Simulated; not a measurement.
**CaF2: strong compression**

An exercise on one series of results from a longer session: the logs are not shown, and one member is left open.

Method: DFT PBE, with the methods named in each step.

### The starting structure

The structure is tetragonal, space group P4_2/mnm (No. 136). The conventional cell has a = 5.277 Å, b = 5.277 Å, c = 3.483 Å, α = 90.00°, β = 90.00°, γ = 90.00°. Ca (site symmetry mmm) has 6 F at 2.27 to 2.28 Å in its first shell of neighbours. F (site symmetry m2m) has 3 Ca at 2.27 to 2.28 Å in its first shell of neighbours.

Structure file:

```xyz
6
Lattice="5.2771 0.0000 0.0000 0.0000 5.2771 0.0000 0.0000 0.0000 3.4829" Properties=species:S:1:pos:R:3 pbc="T T T"
Ca    0.0000    0.0000    0.0000
Ca    2.6386    2.6386    1.7415
F     1.6095    1.6095    0.0000
F     3.6676    3.6676    0.0000
F     4.2481    1.0290    1.7415
F     1.0290    4.2481    1.7415
```

Whether this phase is the stable one at these pressures isn't tested.

Atoms are numbered in the order of the input: Ca1, Ca2, F3, F4, F5, F6.

The first run:

The input, input.yaml:

```yaml
crystal:
  lattice:
    - [5.2771340298, 0.0, 0.0]
    - [0.0, 5.2771340298, 0.0]
    - [0.0, 0.0, 3.4829084596]
  atoms:
    - { symbol: Ca, position: [0.0, 0.0, 0.0] }
    - { symbol: Ca, position: [0.5, 0.5, 0.5] }
    - { symbol: F, position: [0.305, 0.305, 0.0] }
    - { symbol: F, position: [0.695, 0.695, 0.0] }
    - { symbol: F, position: [0.805, 0.195, 0.5] }
    - { symbol: F, position: [0.195, 0.805, 0.5] }
kpoints:
  mp_grid: { grid: [7, 7, 10] }
scf:
  occupations: { method: fermi_dirac, width: 0.1 }
hamiltonian:
  xc: pbe
  pseudopotentials: { kind: paw }
output:
  forces: true
  stress: true
relax:
  f_tol: 0.005
  max_steps: 40
  cell: {}
```

Command:

```sh
$ dft run input.yaml --threads 2 --pin off --max-ram 5120MiB --backend cpu --events-out ev --progress --plain --runs-dir out
```

Among the steps run: Cell relaxed at zero pressure, PAW; Volume scaled by 1, PAW; Shape and atoms relaxed at 0.94 of the volume, PAW; Volume scaled by 0.94, PAW; Volume scaled by 0.94, PAW (source dft); Shape and atoms relaxed at 0.88 of the volume, PAW; More of the same log: shape and atoms relaxed at 0.88 of the volume; Volume scaled by 0.88, PAW; Shape and atoms relaxed at 0.8 of the volume, PAW; More of the same log: shape and atoms relaxed at 0.8 of the volume; Volume scaled by 0.8, PAW; Shape and atoms relaxed at 0.72 of the volume, PAW; Volume scaled by 0.72, PAW; Shape and atoms relaxed at 0.62 of the volume, PAW; More of the same log: shape and atoms relaxed at 0.62 of the volume; Volume scaled by 0.62, PAW; Volume scaled by 0.62, PAW (source dft).

One of the session's tables, all rows but one given; the rest of the session is left out.

| method | volume over the first | volume (Å³/atom) | pressure (GPa) | gap on the k mesh (eV) | largest force (eV/Å) |
| --- | --- | --- | --- | --- | --- |
| PAW | 1 | 16.390 | 0.00 | 6.77 | 0.001 |
| PAW | 0.94 | 15.406 | 4.41 | 7.02 | 0.000 |
| PAW | 0.88 | 14.423 | 10.53 | 7.28 | 0.000 |
| PAW | 0.8 | 13.112 | 22.50 | 7.55 | 0.001 |
| PAW | 0.72 | ? | ? | ? | ? |
| PAW | 0.62 | 10.162 | 81.79 | 7.26 | 0.004 |
| PAW (source dft) | 0.94 | 15.406 | 4.40 | 7.02 | 0.000 |
| PAW (source dft) | 0.62 | 10.162 | 81.83 | 7.25 | 0.010 |

**Question.** Estimate the row for PAW, 0.72.

The run gave: volume (Å³/atom): 11.800; pressure (GPa): 41.05; gap on the k mesh (eV): 7.53; largest force (eV/Å): 0.001. In the column «volume (Å³/atom)» it lies between PAW (source dft), 0.62 (10.162) and PAW, 0.8 (13.112).

Run times: 14 timed runs behind this (inputs of 6 atoms) needed 9.2 to 67 s of wall time each (median 39 s), on 2 threads of Intel Xeon at 2.5 GHz (Skylake/Cascade Lake). The hosts were shared, so the times are rough. The program was a development build.
